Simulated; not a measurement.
input.yaml

```yaml
crystal:
  lattice:
    - [0.0, 1.9857786488, 1.9857786488]
    - [1.9857786488, 0.0, 1.9857786488]
    - [1.9857786488, 1.9857786488, 0.0]
  atoms:
    - { symbol: Pt, position: [0.0, 0.0, 0.0] }
hamiltonian:
  xc: pbe
  pseudopotentials:
    kind: paw
    paw:
      Pt: "pseudopotentials/Pt.paw"
basis:
  ecutwfc: 420
  fft_grid_basis: typed
kpoints:
  mp_grid: { grid: [14, 14, 14], shift: [0, 0, 0] }
magnetization:
  spin_polarized: false
scf:
  occupations: { method: fermi_dirac, width: 0.2 }
  lower_state_search: "off"
output:
  stress: true
```

and its output:

```
Engine: dft, x86_64-unknown-linux-gnu
Pseudopotentials: kind: paw
Pseudopotential: Pt, paw, valence charge 18, recommended cutoff 420 eV (normal) 
Functional definition: PBE
  parameter kappa = 0.804
  parameter beta = 0.06672455060314922
  exchange = pbe_x(kappa = kappa, mu = beta*pi^2/3)
  correlation = pbe_c(beta = beta)
Crystal: 1 atoms, lattice volume = 15.661 Å³
Basis set: ecut = 420 eV, 331 PW (Γ)
Bands: 13, of which v1, the nominal top of the filled ones, is band 9 counted from 1 (8 counted from 0)
Symmetry: 48 space group operations
Space group: Fm-3m (ITA 225), of the structure as read, at distance tolerance 2.5e-5 Å
k-points: 104 of 2744
Non-local potential: Pt, projectors of the file, l = 0: 3, l = 1: 2, l = 2: 2, l = 3: 1
PAW form: soft (Blöchl's): semilocal exchange-correlation on the pseudo side does not see the compensation charge
PAW one-centre angular grid: Pt, 590 points (default); XC on 64 Gauss nodes
Initial density: superposition of atomic densities (neutral atoms: chi_scale 0, normalization atom), corrected by the library's trained network
Initial wavefunctions: pseudopotential atomic-orbital guess
Functional: x = pbe(κ = 0.804, μ = 0.2195149727645171), c = pbe(β = 0.06672455060314922)
SCF iter   1: F=—  HF=-12523.121829 eV  |F-HF|=—  |Δ(HF+E_count)|=         —  Δρ=2.51e-3  dr2=1.36e-4  ethr=1.77e-3  ⟨swp⟩=4.8  Hψ=6722  notcnv=0
SCF iter   2: F=—  HF=-12523.122482 eV  |F-HF|=—  |Δ(HF+E_count)|=   6.53e-4  Δρ=1.44e-3  dr2=4.92e-5  ethr=7.55e-7  ⟨swp⟩=2.3  Hψ=3150  notcnv=0
SCF iter   3: F=—  HF=-12523.122664 eV  |F-HF|=—  |Δ(HF+E_count)|=   1.82e-4  Δρ=1.94e-4  dr2=4.77e-6  ethr=2.73e-7  ⟨swp⟩=2.0  Hψ=1906  notcnv=0
SCF iter   4: F=—  HF=-12523.122663 eV  |F-HF|=—  |Δ(HF+E_count)|=   1.22e-6  Δρ=7.38e-5  dr2=2.09e-7  ethr=2.65e-8  ⟨swp⟩=2.5  Hψ=1835  notcnv=0
iter 5 did not close the SCF: its close was put off for the readings that it lacked (scf_convergence_deferred on its scf_iter line)
SCF iter   5: F=-12523.122663 eV  HF=-12523.122663 eV  |F-HF|=3.43e-9  |Δ(HF+E_count)|=   2.29e-8  Δρ=3.30e-5  dr2=5.36e-8  ethr=1.16e-9  ⟨swp⟩=1.1  Hψ=1379  notcnv=0
SCF iter   6: F=-12523.122663 eV  HF=-12523.122663 eV  |F-HF|=7.57e-10  |Δ(HF+E_count)|=   8.17e-9  Δρ=4.87e-6  dr2=1.83e-9  ethr=2.98e-10  ⟨swp⟩=2.3  Hψ=4457  notcnv=0
SCF 1 converged in 6 iterations: F = -12523.122663 eV  dr2 = 1.83e-9
SCF converged after 6 iterations
Free energy (F): -12523.122663 eV
Harris-Foulkes:  -12523.122663 eV  (|F-HF|=7.57e-10)
Internal energy: -12522.945796 eV  (E = F + TS)
E sigma→0 (E₀):  -12523.034230 eV
Entropy (-TS):   -0.176867 eV (-176.867 meV/atom)
Fermi energy:    22.300357 eV
--- Per-component energies (eV) ---
  E_band       = -145.691413
  E_kinetic    = 637.045103
  E_local      = -1511.057081  (includes V_loc(G=0)·N_el)
  E_nonlocal   = 199.873569
  E_hartree    = 559.670860
  E_xc         = -261.582465
  E_vxc        = -302.576022  (∫ρ·V_xc dr)
  E_paw        = -9453.921385  (= ΣΔE_a)
  E_vpaw       = -288.320165  (= ΣTr[D̂ρ^β])
  E_aug_tail   = 0.000203  (compensation charges beyond the density's cutoff)
  E_ewald      = -2692.974600
  E_smearing   = -0.176867  (= −TS)
  E_closure    = 0.000000  (closes the sum)
  Σ components = -12523.122663   (vs F -12523.122663, Δ=0.00e0)
--- Stress (GPa, compression-positive) ---
        0.864524       0.000000       0.000000
        0.000000       0.864524       0.000000
        0.000000       0.000000       0.864524
  P = ⅓ Tr σ = 0.8645 GPa (8.645 kbar)
```

Launched by

```sh
dft run input.yaml --threads 1 --pin off --max-ram 3584MiB --backend cpu --events-out ev --progress --plain --runs-dir out
```

On 1 thread of Intel(R) Xeon(R) Platinum 8259CL CPU @ 2.50GHz (Skylake/Cascade Lake) (shared host) this took about 2.2 s of wall time and 2.1 s of CPU time.
